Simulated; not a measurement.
A free-standing 1T monolayer of MgCl2 was relaxed with 5 functionals, cell and atoms free, the symmetry of the start kept (meshes: PBE 12×12×1, r2SCAN 12×12×1, PBEsol 12×12×1, LDA 12×12×1, HSE06 6×6×1). No spin polarisation and no zero-point or thermal motion; the cell was built from a prototype and may be hypothetical.

The PBE result:
```
CELL_PARAMETERS angstrom
3.67344 0.00000 0.00000
-1.83672 3.18129 0.00000
0.00000 0.00000 29.38985
ATOMIC_POSITIONS crystal
Mg 0.00000 0.00000 0.30623
Cl 0.33333 0.66667 0.35296
Cl 0.66667 0.33333 0.25950
```
Two periodic directions, a and b.

In-plane lattice: a = 3.673 Å, b = 3.673 Å, γ = 120.0°; thickness between the outer nuclei 2.75 Å. Mg is surrounded by 6 Cl at 2.53 Å; Cl is surrounded by 3 Mg at 2.53 Å.

(1) How does the cell change with HSE06?

(2) What lattice does r2SCAN give?

(3) Held at the r2SCAN cell, what mean stress do LDA and PBE find, and does its sign point to their own minimum?

## Answers

(1) a = 3.647 Å; the area differs by -1.4 % from PBE's. Mg has 6 Cl at 2.51 Å; Cl has 3 Mg at 2.51 Å.

(2) a = 3.640 Å; the area differs by -1.8 % from PBE's. Around Mg lie 6 Cl at 2.51 Å; around Cl lie 3 Mg at 2.51 Å.

(3) Yes. LDA -1.53 N/m, and its relaxed area is -4.4 % from r2SCAN's; PBE +0.71 N/m, and its relaxed area is +1.9 % from r2SCAN's. Compression counts positive, so a positive stress asks for a larger cell.

Run times: 7 timed runs behind this (inputs of 3 atoms) needed 3.5 to 65 s of wall time each (median 5.3 s), on 2 threads of AMD EPYC 7R13 (Zen 3), plus one NVIDIA H100 GPU for 5 of the runs. Among them: LDA single point, 3.5 s on 2 threads; HSE06 relaxation, 65 s on one NVIDIA H100 GPU, with 2 threads. This isn't a like-for-like benchmark. The hosts were shared, and the program was a development build.
